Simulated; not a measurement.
Method: DFT PBE, scalar-relativistic, plane waves, PAW. Settings: cutoff 420 eV, Γ-centred meshes spaced at most about 0.3 Å⁻¹, and about 0.25 Å⁻¹ or finer for metals (2π included), Gaussian smearing. No spin polarisation in the final relaxations.

These are static total energies at zero pressure.

Compare these two cells of BeTe₅, each relaxed at this level.

A.

```
CELL_PARAMETERS angstrom
0.00000 4.93934 4.93934
4.93934 0.00000 4.93934
4.93934 4.93934 0.00000
ATOMIC_POSITIONS crystal
Be 0.00000 0.00000 0.00000
Te 0.25000 0.25000 0.25000
Te 0.40516 0.86495 0.86495
Te 0.86495 0.40516 0.86495
Te 0.86495 0.86495 0.40516
Te 0.86495 0.86495 0.86495
```

B.

```
CELL_PARAMETERS angstrom
6.36421 0.00000 0.00000
-3.18210 5.51156 0.00000
0.00000 0.00000 6.82737
ATOMIC_POSITIONS crystal
Be 0.00000 0.00000 0.50000
Te 0.50000 0.00000 0.50000
Te 0.00000 0.50000 0.50000
Te 0.50000 0.50000 0.50000
Te 0.33333 0.66667 0.14944
Te 0.66667 0.33333 0.85056
```

Problem. Which is lower in energy, and by how much?

Solution. B is lower, by 74 meV/atom. A has space group F-43m (No. 216), 40.2 Å³/atom and no gap on its mesh; B has space group P-3m1 (No. 164), 39.9 Å³/atom and no gap. Counting Te atoms around Be (those within 1.25 times the shortest such distance or 1.15 times the sum of covalent radii, 1.27 where that leaves under three; the shortest distance is added where it exceeds 1.18 times the sum of covalent radii), A has Be 4 and B has Be 6 from 3.2 Å. B holds Te–Te nets (shortest 3.02 Å); in A the shortest Te–Te distance is 3.21 Å, near bonding range too. Even the lower one lies +0.61 eV/atom against the reference forms of the elements (uncorrected), so neither is stable at this level. In A, around Be lie 4 Te at 2.31 Å and 4 Te at 4.28 Å; Te on a site of symmetry -43m has 12 Te at 4.13 Å and 4 Be at 4.28 Å (long against covalent radii, as for large ions); Te on a site of symmetry 3m has 1 Be at 2.31 Å, 3 Te at 3.21 Å, 3 Te at 3.77 Å and 3 Te at 4.13 Å. In B, Be has 6 Te at 3.18 Å; Te on a site of symmetry 2/m has 6 Te at 3.02–3.18 Å and 2 Be at 3.18 Å; Te on a site of symmetry 3m is surrounded by 3 Te at 3.02 Å. Both come from invented guesses. A third cell relaxed alike, in P-62m, lies 0.35 eV/atom below the lower of the two.

Weakly bound directions are ill-defined at this level, which has no dispersion term (P-3m1), and this can change margins and order among such cells. These runs have no spin–orbit coupling, which can matter for Te. A magnetic state wasn't ruled out in cells without spin, among them F-43m. Cells relaxed within their symmetry can be saddle points.

Time and hardware: 3 of the runs behind this (PBE cell relaxation; inputs of 6 atoms) needed 2.6 to 5.2 min of wall time each, on one thread of Intel Xeon at 2.5 GHz (Skylake/Cascade Lake). Launch command: `dft run input.yaml --threads 1 --pin off --max-ram 2560MiB --backend cpu --events-out ev --progress --plain --runs-dir out`. The hosts were shared, and the program was a development build.
